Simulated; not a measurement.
## Notes on Rb2TeBr6

```xyz
9
Lattice="0.0000 5.5008 5.5008 5.5008 0.0000 5.5008 5.5008 5.5008 0.0000" Properties=species:S:1:pos:R:3 pbc="T T T"
Br    2.7350    5.5008    5.5008
Br    5.5008    2.7350    5.5008
Br    8.2666    5.5008    5.5008
Br    5.5008    8.2666    5.5008
Br    5.5008    5.5008    2.7350
Br    5.5008    5.5008    8.2666
Te    0.0000    0.0000    0.0000
Rb    2.7504    2.7504    2.7504
Rb    8.2512    8.2512    8.2512
```

The numbers come from plane-wave PAW DFT: PBEsol, no spin polarisation, 420 eV, 4×4×4 Γ-centred k points, fermi-dirac occupations (width 0.0197 eV). Nothing was relaxed.

Task: Is there a gap, and of what kind?

Result: The gap is 1.94 eV, indirect (the least direct gap found is 2.19 eV).

Task: Where is the largest force?

Result: The largest is on Br4 (and as large on other atoms): 0.18 eV/Å, components (0.00, 0.18, 0.00). It makes 0° with the line to a nearest neighbour, Te7 at 2.73 Å, pointing towards it.

Task: Is it stable against the elements?

Result: -1.04 eV an atom against the elements' usual phases (free molecules for gases, crystals otherwise, with no correction for O₂ or N₂), so it is bound against them; other compounds may still compete. Relaxing would lower it.

Task: Is the cell too large or too small?

Result: The pressure is -1.2 GPa (compression positive), so with the atoms held at these fractions the cell would first shrink.

Task: What do density and ELF say about some of the short contacts?

Result: Br–Te at 2.73 Å: least valence density 0.40 e/Å³ and ELF 0.52 there. Rb–Br at 3.89 Å: least valence density 0.03 e/Å³ and ELF 0.02 there, so no covalent bond. Both are smooth PAW fields, read partly inside the augmentation spheres.

Task: What is the character of the valence top and the conduction bottom?

Result: Within 0.7 eV of the edges, the states project mainly on Br p (96 %) below the gap and on Te p (49 %) and Br p (44 %) above it.

Task: How is the charge shared?

Result: Bader charges in e: Rb +0.88, Te +1.30, Br -0.51. In the mean Te gives up most and Br takes most.

Origin: a known structure type with other elements, at an estimated volume, so it need not be a known compound. Caveats: no spin-orbit coupling, which can shift this gap by tenths of an eV.

The run behind this (9 atoms in its input) took 83 s (wall time) on one thread (processor not recorded). The program was a development build.
